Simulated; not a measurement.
**Zr3Si (antiAuCu3): how the settings move a single-point run**

How sensitive is a single-point run of Zr3Si (antiAuCu3) to its settings? A reference run comes first, then three runs with altered input.

Method: reference: DFT PBE, scalar-relativistic, plane waves, PAW.

2 further runs of the same task are left out: 1 for a known fault of the program, 1 that didn't finish. Runs told in other sessions of the task aren't counted.

## Step 1: The starting structure

Symmetry: Pm-3m, No. 221, cubic system. Conventional cell: a = 4.308 Å, b = 4.308 Å, c = 4.308 Å, α = 90.00°, β = 90.00°, γ = 90.00°. Zr (site symmetry 4/mmm) has 8 Zr at 3.05 Å and 4 Si at 3.05 Å in its first shell of neighbours. Around Si (site symmetry m-3m) lie 12 Zr at 3.05 Å.

As a file:

```
CELL_PARAMETERS angstrom
4.30827 0.00000 0.00000
0.00000 4.30827 0.00000
0.00000 0.00000 4.30827
ATOMIC_POSITIONS crystal
Zr 0.00000 0.50000 0.50000
Zr 0.50000 0.50000 0.00000
Zr 0.50000 0.00000 0.50000
Si 0.00000 0.00000 0.00000
```

## Step 2: The reference run

input.yaml

```yaml
crystal:
  lattice:
    - [4.3082686465, 0.0, 0.0]
    - [0.0, 4.3082686465, 0.0]
    - [0.0, 0.0, 4.3082686465]
  atoms:
    - { symbol: Zr, position: [0.0, 0.5, 0.5] }
    - { symbol: Zr, position: [0.5, 0.5, 0.0] }
    - { symbol: Zr, position: [0.5, 0.0, 0.5] }
    - { symbol: Si, position: [0.0, 0.0, 0.0] }
basis:
  ecutwfc: 420
  ecutrho_ratio: 4
kpoints:
  mp_grid: { grid: [8, 8, 8] }
hamiltonian:
  xc: pbe
scf:
  occupations: { method: gaussian, width: 0.05 }
output:
  forces: true
  stress: true
  eigenvalues: true
```

Launch:

```console
$ dft run input.yaml --threads 2 --pin off --max-ram 2662MiB --backend cpu --events-out ev --progress --plain --runs-dir out
```

## Step 3: Variant: starting moments, mp_grid.grid [4, 4, 4], xc rpbe, spin_polarized true

input.yaml

```yaml
crystal:
  lattice:
    - [4.3082686465, 0.0, 0.0]
    - [0.0, 4.3082686465, 0.0]
    - [0.0, 0.0, 4.3082686465]
  atoms:
    - { symbol: Zr, position: [0.0, 0.5, 0.5], spin: 1.0 }
    - { symbol: Zr, position: [0.5, 0.5, 0.0], spin: 4.0 }
    - { symbol: Zr, position: [0.5, 0.0, 0.5], spin: 0.5 }
    - { symbol: Si, position: [0.0, 0.0, 0.0], spin: 0.5 }
basis:
  ecutwfc: 420
  ecutrho_ratio: 4
kpoints:
  mp_grid: { grid: [4, 4, 4] }
hamiltonian:
  xc: rpbe
scf:
  occupations: { method: gaussian, width: 0.05 }
output:
  forces: true
  stress: true
magnetization:
  spin_polarized: true
```

## Step 4: Variant: starting moments, xc lda, spin_polarized true

input.yaml

```yaml
crystal:
  lattice:
    - [4.3082686465, 0.0, 0.0]
    - [0.0, 4.3082686465, 0.0]
    - [0.0, 0.0, 4.3082686465]
  atoms:
    - { symbol: Zr, position: [0.0, 0.5, 0.5], spin: 1.0 }
    - { symbol: Zr, position: [0.5, 0.5, 0.0], spin: 1.0 }
    - { symbol: Zr, position: [0.5, 0.0, 0.5], spin: 1.0 }
    - { symbol: Si, position: [0.0, 0.0, 0.0], spin: 2.0 }
basis:
  ecutwfc: 420
  ecutrho_ratio: 4
kpoints:
  mp_grid: { grid: [8, 8, 8] }
hamiltonian:
  xc: lda
scf:
  occupations: { method: gaussian, width: 0.05 }
output:
  forces: true
  stress: true
  write_density: true
  write_potential: true
  elf: true
  volumetric_format: npy
magnetization:
  spin_polarized: true
```

## Step 5: Variant: symmetry.detect false, mixing.algorithm msr1, mixing.beta 0.9, mixing.ndim 8

Edit input.yaml of step 2 so:

```diff
@@ -10,2 +10,3 @@
     - { symbol: Si, position: [0.0, 0.0, 0.0] }
+  symmetry: { detect: false }
 basis:
@@ -19,2 +20,3 @@
   occupations: { method: gaussian, width: 0.05 }
+  mixing: { algorithm: msr1, beta: 0.9, ndim: 8 }
 output:
@@ -22,2 +24 @@
   stress: true
-  eigenvalues: true
```

**Question.** What will these runs give? Wanted: for each run, ending; energy change; pressure; gap; force.

The runs gave:

| run | ending | energy change | pressure (GPa) | gap (eV) | force (eV/Å) | cycles | time |
| --- | --- | --- | --- | --- | --- | --- | --- |
| reference | converged | 0 | 0.0 | 0.00 | 0.00 | 6 | 1.1 s |
| 1: starting moments, mp_grid.grid [4, 4, 4], xc rpbe, spin_polarized true | converged | not comparable | 2.5 | 0.00 | 0.00 | 11 | 2.9 s |
| 2: starting moments, xc lda, spin_polarized true | converged | not comparable | -6.8 | 0.00 | 0.00 | 9 | 3.8 s |
| 3: symmetry.detect false, mixing.algorithm msr1, mixing.beta 0.9, mixing.ndim 8 | converged | 0.0 meV/atom | 0.0 | 0.00 | 0.00 | 6 | 11 s |

Times don't compare one to one where runs were asked for different outputs or read a saved state (see the inputs); cycles may leave out searches for a lower state.

Residual by cycle in the longest SCF loop of each run; runs are numbered as in the table. The quantity is the density residual dr2, in eV.

| cycle | reference | run 1 | run 2 | run 3 |
| --- | --- | --- | --- | --- |
| 1 | 0.0205 | 1.67 | 1.78 | 0.0205 |
| 2 | 0.00677 | 1.04 | 1.04 | 0.0014 |
| 3 | 1.4e-4 | 0.0191 | 0.0134 | 8.7e-5 |
| 4 | 6.0e-6 | 0.00298 | 0.00152 | 3.0e-6 |
| 5 | 1.9e-7 | 5.4e-5 | 4.1e-5 | 1.7e-7 |
| 6 | 6.8e-9 | 8.5e-6 | 5.4e-6 | 7.7e-8 |
| 7 | - | 7.4e-7 | 1.1e-7 | - |
| 8 | - | 8.0e-8 | 3.3e-9 | - |
| 9 | - | 6.4e-9 | 3.7e-11 | - |
| 10 | - | 3.4e-10 | - | - |
| 11 | - | 1.5e-11 | - | - |

What this shows: «symmetry.detect false, mixing.algorithm msr1, mixing.beta 0.9, mixing.ndim 8» leaves the energy as it was.

Run times: 4 timed runs behind this (inputs of 4 atoms) took 1.1 to 11 s of wall time each, on 2 threads of Intel Xeon Platinum 8488C (Sapphire Rapids). Of these: PBE single point, 1.1 s. The hosts were shared, so the times are rough. The program was a development build.
